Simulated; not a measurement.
Method: DFT PBE, scalar-relativistic, plane waves, PAW. Cutoff 420 eV, Γ-centred meshes of about 0.25 Å⁻¹ or finer for metals and 0.3 Å⁻¹ for insulators (2π included), Gaussian smearing. Collinear spin where magnetic atoms keep a moment.

Temperature and zero-point effects are left out.

Compare these two cells of CaRuO, each relaxed at this level.

A. (no moments)

```yaml
crystal:
  lattice:
    - [3.36151, 0.00000, 0.00000]
    - [0.00000, 3.36151, 0.00000]
    - [0.00000, 0.00000, 9.09177]
  atoms:
    - { symbol: Ca, position: [0.00000, 0.50000, 0.36334] }
    - { symbol: Ca, position: [0.50000, 0.00000, 0.63665] }
    - { symbol: Ru, position: [0.50000, 0.50000, 0.00000] }
    - { symbol: Ru, position: [0.00000, 0.00000, 0.00000] }
    - { symbol: O, position: [0.00000, 0.50000, 0.62210] }
    - { symbol: O, position: [0.50000, 0.00000, 0.37790] }
```

B. (ferromagnetic moments up to 0.6 μB)

```yaml
crystal:
  lattice:
    - [1.89097, 1.09175, 9.52393]
    - [-1.89097, 1.09175, 9.52393]
    - [0.00000, -2.18351, 9.52393]
  atoms:
    - { symbol: Ca, position: [0.87731, 0.87731, 0.87731] }
    - { symbol: Ca, position: [0.12269, 0.12269, 0.12269] }
    - { symbol: Ru, position: [0.34921, 0.34921, 0.34921] }
    - { symbol: Ru, position: [0.65079, 0.65079, 0.65079] }
    - { symbol: O, position: [0.20652, 0.20652, 0.20652] }
    - { symbol: O, position: [0.79348, 0.79348, 0.79348] }
```

Question: Which is lower in energy, and by how much?

Answer: A is lower, by 69 meV/atom. A has space group P4/nmm (No. 129), 17.1 Å³/atom and no gap on its mesh; B has space group R-3m (No. 166), 19.7 Å³/atom and no gap. Counting O atoms around Ca and Ru (those within 1.25 times the shortest such distance or 1.15 times the sum of covalent radii, 1.27 where that leaves under three; a plus sign parts nearer from farther groups; the shortest distance is added where it exceeds 1.18 times the sum of covalent radii), A has Ca 5, Ru 4 from 3.8 Å and B has Ca 3+1, Ru 4 from 3.8 Å. Their magnetic states differ too. The denser one is the lower, and pressure would at first widen the difference. Both come from trial cells of a structure search, whose lowest cell (Pnma, 19.4 Å³/atom) lies 35 meV/atom below the lower of the two.

Another magnetic order may lie lower. Trial moments fell under 0.15 μB along the way in P4/nmm; another start might hold them. Cells relaxed within their symmetry can be saddle points. Some structure types and database cells were kept out of the candidates from the start, so a known form may be missing.

Run times: 4 of the runs behind this (PBE cell relaxation; inputs of 6 to 12 atoms) took 75 s to 13 min of wall time each, on one thread of Arm Neoverse V1. Launch command: `dft run input.yaml --threads 1 --pin off --max-ram 2560MiB --backend cpu --events-out ev --progress --plain --runs-dir out`. The hosts were shared, so the times are rough. The program was a development build.
